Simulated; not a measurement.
All numbers below come from an electronic-structure code, DFT PBE, scalar-relativistic, plane waves, PAW, and for the lanthanide a 4f-in-core norm-conserving potential. All cells share a 690 eV cutoff and Γ-centred k meshes spaced about 0.3 Å⁻¹ or finer (0.25 for metals, 2π included). No spin polarisation.

These are static total energies at zero pressure.

Two relaxed structures of SmTa3Cl2:

A. Space group P-3m1 (No. 164), trigonal, a = 4.868 Å, c = 6.513 Å. Sm is surrounded by 6 Cl at 2.84 Å, 2 Ta at 3.26 Å and 6 Ta at 4.03 Å; around Ta on a site of symmetry 3m lie 1 Cl at 2.45 Å, 6 Ta at 2.83–2.90 Å and 3 Sm at 4.03 Å; Ta on a site of symmetry -3m is surrounded by 6 Ta at 2.83 Å and 2 Sm at 3.26 Å; Cl has 1 Ta at 2.45 Å, 3 Sm at 2.84 Å and 3 Cl at 2.94 Å.

B. Space group C2/m (No. 12), monoclinic, a = 9.146 Å, b = 3.207 Å, c = 8.730 Å, β = 92.5°. Around Sm lie 6 Cl at 2.82–2.89 Å, 2 Sm at 3.21 Å and 6 Ta at 4.00–4.19 Å; Ta on a site of symmetry m is surrounded by 2 Cl at 2.58 Å, 5 Ta at 2.81–2.92 Å, 2 Ta at 3.21 Å and 3 Sm at 4.00–4.19 Å; Ta on a site of symmetry 2/m has 6 Ta at 2.81–2.84 Å and 2 Ta at 3.21 Å; Cl is surrounded by 2 Ta at 2.58 Å, 3 Sm at 2.82–2.89 Å and 4 Cl at 3.04–3.21 Å.

**Question.** Which form is favoured at zero pressure, and by what margin per atom?

**Answer.** A is lower, by 36 meV/atom. A has space group P-3m1 (No. 164), 22.3 Å³/atom and no gap on its mesh; B has space group C2/m (No. 12), 21.3 Å³/atom and no gap. Counting Cl atoms around Sm and Ta (those within 1.25 times the shortest such distance or 1.15 times the sum of covalent radii, 1.27 where that leaves under three; a plus sign parts nearer from farther groups; the shortest distance is added where it exceeds 1.18 times the sum of covalent radii; a slash parts the counts of unlike sites), A has Sm 6, Ta 1/6+6 from 4.0 Å and B has Sm 6, Ta 2/6 from 4.0 Å. The lower one is the more open, so pressure narrows the difference. Both come from trial cells of a structure search.

Spin–orbit coupling, which can matter for Ta, is left out. Trial moments fell under 0.15 μB along the way in P-3m1 and C2/m; another start might hold them. With atoms moved at random, A (by 10 meV/atom) fell into a lower structure. B had no clear such test and can be a saddle point.

The lanthanide is trivalent by construction, without f bands, f moments or other valences.

Wall time of the runs, where recorded: PBE single point (4 runs, 6 atoms), 54 to 94 s each on one thread; PBE cell relaxation (2 runs, 6 atoms), 2.6 to 8.5 min each on one thread; PBE phonon run, 10 min on 3 threads. They ran on Arm Neoverse V1. Launch command of the longest: `dft run input.yaml --threads 3 --pin off --max-ram 8448MiB --backend cpu --events-out ev --progress --plain --runs-dir out`. Each time covers all that its run computed. The hosts were shared with other jobs. The program was a development build.
